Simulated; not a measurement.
Free-standing sheet of InAsH2 (a trial structure of the chair type):

```
In As H
1.0
     4.35857    0.00000    0.00000
    -2.17929    3.77463    0.00000
     0.00000    0.00000   32.00000
In As H
1 1 2
Direct
  0.33333 0.66667 0.51359
  0.66667 0.33333 0.48665
  0.33333 0.66667 0.56778
  0.66667 0.33333 0.43917
```

These are results of an electronic-structure code, DFT PBE+D3(BJ), scalar-relativistic, plane waves, PAW, not measurements. Cutoff 420 eV; k points 9×9×1 on the computed 4-atom cell (Γ-centred); Gaussian smearing, width 0.02 eV; no spin polarisation. The sheet is isolated along c (Coulomb cut-off).

Without a field its gap is 1.42 eV.

Problem. An external electric field is applied along +c with the atoms held. How do the gap, the energy and the largest force respond?

Solution.
```json
{"field (V/Å)": "-0.20", "gap": "1.42 eV", "ΔE (meV/cell)": "-28.7", "largest force (eV/Å)": "0.069"}
{"field (V/Å)": "+0.10", "gap": "1.42 eV", "ΔE (meV/cell)": "9.0", "largest force (eV/Å)": "0.034"}
{"field (V/Å)": "+0.20", "gap": "1.42 eV", "ΔE (meV/cell)": "14.5", "largest force (eV/Å)": "0.068"}
{"field (V/Å)": "+0.35", "gap": "1.42 eV", "ΔE (meV/cell)": "16.0", "largest force (eV/Å)": "0.118"}
```

Wall-clock times with 4 atoms in the input: PBE+D3(BJ) single point (4 runs), 11 to 12 s each; PBE+D3(BJ) cell relaxation, 39 s. They ran on one thread (processor not recorded). This isn't a like-for-like benchmark. The program was a development build.
